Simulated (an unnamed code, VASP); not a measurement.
**BiH: VASP beside the unnamed code**

POSCAR

```
BiH
1.0
    0.0000000000      2.6796960000      2.6796960000
    2.6796960000      0.0000000000      2.6796960000
    2.6796960000      2.6796960000      0.0000000000
H Bi
1 1
Direct
    0.0000000000      0.0000000000      0.0000000000
    0.5000000000      0.5000000000      0.5000000000
```

The input INCAR.step1:

```
SYSTEM = BiH
ALGO = Normal ; EDIFF = 1E-4
ENCUT = 520 ; GGA = PE
ISMEAR = -1 ; LASPH = .True.
LCHARG = .False. ; LREAL = .False.
LWAVE = .True. ; NBANDS = 15
NELM = 80 ; PREC = Accurate
SIGMA = 0.0117
```

The input INCAR.step2:

```
SYSTEM = BiH
ALGO = Normal ; EDIFF = 1E-6
ENCUT = 520 ; ISIF = 2
ISMEAR = -1 ; ISTART = 1
LASPH = .True. ; LCHARG = .False.
LMIXTAU = .True. ; LREAL = .False.
LWAVE = .False. ; METAGGA = R2SCAN
NBANDS = 15 ; NELM = 80
PREC = Accurate ; SIGMA = 0.0117
```

The input KPOINTS:

```
k-points
0
Gamma
  6 6 6
  0 0 0
```

Input for the unnamed code:

```yaml
crystal:
  lattice:
    - [0.0, 2.679696, 2.679696]
    - [2.679696, 0.0, 2.679696]
    - [2.679696, 2.679696, 0.0]
  atoms:
    - { symbol: H, position: [0.0, 0.0, 0.0] }
    - { symbol: Bi, position: [0.5, 0.5, 0.5] }
  symmetry: { tolerance: 0.0003 }
kpoints:
  mp_grid: { grid: [6, 6, 6], shift: [0, 0, 0] }
magnetization:
  spin_polarized: false
scf:
  occupations: { method: fermi_dirac, width: 0.0117 }
hamiltonian:
  pseudopotentials: { kind: paw }
  xc: r2scan
basis:
  ecutwfc: 500
output:
  forces: true
  stress: true
  eigenvalues: true
```

The cell was built by a generator and needn't be a form met in nature.

Alike in both runs: task single point; functional r2SCAN; k mesh 6 × 6 × 6; occupations fermi-dirac, width 0.0117 eV; no spin polarisation.

|  | VASP | unnamed code |
| --- | --- | --- |
| version | VASP 6.6.1 | unnamed code |
| potentials or method | VASP PAW PBE potentials, release 64 (H, Bi_d) | PAW plane waves |
| plane-wave cutoff (eV) | 520 | 500 |
| valence electrons in the cell | 16 | 16 |

|  | VASP | unnamed code | unnamed code less VASP |
| --- | --- | --- | --- |
| gap on the k mesh at the Fermi level (eV) | none | none | - |
| pressure (GPa) | -6.5 | -6.5 | +0.06 |

A gap of «none» marks a metal or a gap that the smearing closes.

Caveats: the PAW data sets were made with another functional, which shifts forces and pressure a little (VASP); spin-orbit coupling is left out, which moves the levels of the heavy elements.
